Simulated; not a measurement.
CsCl in the wurtzite structure (it has left that coordination), relaxed with r2SCAN. It is hexagonal, P6_3/mmc (No. 194); a = 5.939 Å, c = 6.954 Å in the conventional setting, 53.10 Å³ an atom. Cs has 5 Cl at 3.43–3.48 Å; Cl has 5 Cs at 3.43–3.48 Å. The cell started from the wurtzite prototype, but the relaxation took it to the higher symmetry P6_3/mmc (No. 194), so the name no longer describes it.

The axes x, y and z are those of this cell:
```yaml
crystal:
  lattice:
    - [5.93878, 0.00000, 0.00000]
    - [-2.96939, 5.14314, 0.00000]
    - [0.00000, 0.00000, 6.95441]
  atoms:
    - { symbol: Cs, position: [0.33333, 0.66667, 0.93749] }
    - { symbol: Cs, position: [0.66667, 0.33333, 0.43749] }
    - { symbol: Cl, position: [0.33333, 0.66667, 0.43751] }
    - { symbol: Cl, position: [0.66667, 0.33333, 0.93751] }
```

Unstrained: PBE gives a direct gap of 4.492 eV at Γ. With r2SCAN the gap is 5.088 eV and direct, at Γ. Meshes: PBE 6×6×4, r2SCAN 6×6×4. Strains are changes of length per length. After each strain the atoms were relaxed again with r2SCAN within the symmetry that the strain leaves, so tilts or polar shifts that break it weren't tested; points keep the names that they have in the unstrained zone. No spin polarisation and no zero-point or thermal motion; the cell was built from a prototype and may be hypothetical.

Question: Estimate what biaxial +5.25 % in x and y, z held does to the gap.

Answer: PBE: the gap goes from 4.492 to 4.285 eV (-0.207 eV). r2SCAN: the gap goes from 5.088 to 4.927 eV (-0.161 eV). The r2SCAN energy rises by 18.7 meV an atom.

The runs are scalar-relativistic, without spin-orbit coupling.

Wall time of the runs with 4 atoms in the input: PBE single point (2 runs), 2.5 to 5.6 s each; r2SCAN single point (2 runs), 9.2 to 14 s each. They ran on 2 to 4 threads of Intel Xeon Platinum 8259CL (Skylake/Cascade Lake), where recorded. Launch command of the longest: `dft run input.yaml --threads 2 --pin off --max-ram 2211MiB --backend cpu --events-out ev --progress --plain --runs-dir out`. This isn't a like-for-like benchmark. Some hosts were shared, and the program was a development build.
